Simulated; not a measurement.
Write the native input for the program that does the following.

- Task: single point
- Functional: PBE
- Potentials or basis: all-electron LAPW, scalar-relativistic
- Cutoff: 217 eV (chosen from the basis error)
- Basis error allowed: 0.002 eV/atom
- k mesh: 5 × 5 × 5
- Occupations: fermi-dirac, width 0.04 eV
- Spin: no spin polarisation

The system is TiSe.

```xyz
2
Lattice="0.0000 3.1030 3.1030 3.1030 0.0000 3.1030 3.1030 3.1030 0.0000" Properties=species:S:1:pos:R:3 pbc="T T T"
Ti    0.0000    0.0000    0.0000
Se    1.5515    1.5515    1.5515
```

The cell comes from a database or a generator and needn't be the stable form of this composition.

One way to write it, as run:

input.yaml

```yaml
crystal:
  lattice:
    - [0.0, 3.10300365, 3.10300365]
    - [3.10300365, 0.0, 3.10300365]
    - [3.10300365, 3.10300365, 0.0]
  atoms:
    - { symbol: Ti, position: [0.0, 0.0, 0.0] }
    - { symbol: Se, position: [0.25, 0.25, 0.25] }
kpoints:
  mp_grid: { grid: [5, 5, 5] }
scf:
  occupations: { method: fermi_dirac, width: 0.04 }
hamiltonian:
  xc: pbe
  pseudopotentials: { kind: all_electron, lapw: { basis_error: 0.002 } }
output:
  forces: true
  stress: true
  eigenvalues: true
```

Potentials or basis: all-electron LAPW, scalar-relativistic.

The run is started by

```console
$ dft run input.yaml --threads 1 --pin off --max-ram 3072MiB --backend cpu --events-out ev --progress --plain --runs-dir out
```

It gave:

- Pressure: -10.0 GPa
- Band gap on the k mesh: none (metal or under the smearing width)

Caveat: the k mesh is thin for a metal, which can move the energy by tens of meV per atom.

Run time: 5 s on 1 thread of Arm Neoverse V1, on a shared host, peak memory 0.23 GiB.
